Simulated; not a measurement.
## BaTe, settings compared

input.yaml:

```yaml
crystal:
  lattice:
    - [-3.38832245, 6.80881227, 3.44282507]
    - [3.36594985, 0.00280023, 3.41485099]
    - [3.34381043, 3.36967979, 0.02493965]
  atoms:
    - { symbol: Ba, position: [0.00582, 0.011825, 0.98744] }
    - { symbol: Ba, position: [0.497862, 0.488951, 0.997282] }
    - { symbol: Te, position: [0.247749, 0.749935, 0.490544] }
    - { symbol: Te, position: [0.758574, 0.269222, 0.500493] }
kpoints:
  mp_grid: { grid: [3, 5, 5], shift: [0.5, 0.0, 0.5] }
magnetization:
  spin_polarized: false
scf:
  occupations: { method: cold, width: 0.2512 }
hamiltonian:
  pseudopotentials: { kind: paw }
  xc: r2scan
basis:
  ecutwfc: 500
output:
  forces: true
  stress: true
  eigenvalues: true
```

The command:

```bash
dft run input.yaml --threads 1 --pin off --max-ram 2560MiB --backend cpu --events-out ev --progress --plain --runs-dir out
```

Origin of the cell: a known structure type with other elements, at an estimated volume, so it need not be a known compound.

Output of this run (shortened):

```
SCF iter   1: F=—  HF=-25926.581838 eV  Δρ=3.21e-3  dr2=2.41e-2  dr2_τ=7.01e-3
SCF iter   2: F=—  HF=-25926.690517 eV  S|Δr|=   1.38e-8  Δρ=1.71e-3  dr2=5.78e-3  dr2_τ=3.42e-4  defer=56
SCF iter   3: F=—  HF=-25926.690180 eV  S|Δr|=   4.52e-8  Δρ=3.78e-4  dr2=1.63e-4  dr2_τ=3.36e-5  defer=19
SCF iter   4: F=—  HF=-25926.690290 eV  S|Δr|=   7.36e-9  Δρ=1.31e-4  dr2=2.35e-5  dr2_τ=1.05e-6  defer=19
SCF iter   5: F=—  HF=-25926.690271 eV  S|Δr|=   4.35e-9  Δρ=3.36e-5  dr2=1.66e-6  dr2_τ=5.31e-8  defer=19
SCF iter   6: F=—  HF=-25926.690273 eV  S|Δr|=  4.43e-11  Δρ=8.94e-6  dr2=1.53e-7  dr2_τ=7.31e-9  defer=19
SCF iter   7: F=-25926.690273 eV  HF=-25926.690273 eV  S|Δr|=  8.78e-11  Δρ=3.57e-6  dr2=2.47e-8  dr2_τ=1.08e-9
SCF 1 converged in 7 iterations: F = -25926.690273 eV  dr2 = 2.47e-8
SCF converged after 7 iterations
Stability not checked: this state was not tested for a lower state beside it, because cold or Methfessel-Paxton smearing, or corrected tetrahedra, fill the levels in a way that the test cannot read (fill_not_monotonic; […]
Free energy (F): -25926.690273 eV
F+E_penalty+E_count: -25926.690273 eV  (lagrangian_ev)
Harris-Foulkes:  -25926.690273 eV  (|F-HF|=6.15e-10)
Internal energy: -25926.690273 eV  (E = F + TS)
E sigma→0 (E₀):  -25926.690273 eV
Fermi energy:    8.375787 eV
--- Per-component energies (eV) ---
  E_band       = -644.176362
  E_kinetic    = 705.263536
  E_local      = -3486.865505  (includes V_loc(G=0)·N_el)
  E_nonlocal   = -507.656928
  E_hartree    = 1998.745876
  E_xc         = -549.285118
  E_vxc        = -524.077581  (∫ρ·V_xc dr)
  E_paw        = -19877.539946  (= ΣΔE_a)
  E_vpaw       = -856.076129  (= ΣTr[D̂ρ^β])
  E_aug_tail   = -0.000076  (compensation charges beyond the density's cutoff)
  E_vtau       = 27.743160  (kinetic-family band-sum trace: ∫τ·v_τ [+ j·A + Jᵃ·Aᵃ] dr)
  E_ewald      = -4210.062655
  E_core_change = 0.710543  (= ΣΔE_core)
  E_smearing   = 0.000000  (= −TS)
  E_count      = -0.000000  (occupations off the electron count; not in F)
  Σ components = -25926.690273   (vs F -25926.690273, Δ=0.00e0)
--- Forces (eV/Å), atoms counted from 1 ---
  atom   1  Ba     0.172441    -0.047660    -0.172863
  atom   2  Ba     0.116518     0.173796     0.332221
  atom   3  Te    -0.033791     0.213831     0.149242
  atom   4  Te    -0.255169    -0.339968    -0.308596
  max |Σ_I F_I| component: 4.21e-6 eV/Å
--- Stress (GPa, compression-positive) ---
        6.012037       0.051204      -0.072772
        0.051204       5.183463      -0.158841
       -0.072772      -0.158841       4.603523
  P = ⅓ Tr σ = 5.2663 GPa (52.663 kbar)
```

The same input was run again with these changes:

1. `kpoints.mp_grid.grid` [3, 5, 5] → [2, 4, 4]
2. `scf.lower_state_search` default → standard; `scf.initial_density.chi_scale` default → 0.3
3. `basis.ecutrho_ratio` default → 8; `scf.occupations.width` 0.2512 → default; `scf.occupations.method` cold → tetrahedron; `basis.xc_grid` default → 2
4. `scf.occupations` { method: cold, width: 0.2512 } → default; `scf.max_iter` default → 60

```
 run            end  SCF iterations  P (GPa)  max force component (eV/Å)  moment (μB)  ΔE(σ→0) (meV/atom)
base      converged               7     5.27                       0.340            –                   0
   1      converged               7     5.27                       0.340            –                0.17
   2      converged               9     5.27                       0.340            –                0.00
   3      converged               7     5.27                       0.340            –                0.00
   4  input refused               0        –                           –            –                   –
```

Energies are compared only where functional, datasets, charge and starting cell are the same.

Caveats of the base run: no spin-orbit coupling, though heavy elements are present; wide smearing.

Run 3: forces and stress under tetrahedra may miss the slope of the energy.

Time of the base run: 32 s on 1 thread of Arm Neoverse V2 (shared host), peak memory 0.75 GiB, from the program's own first density.
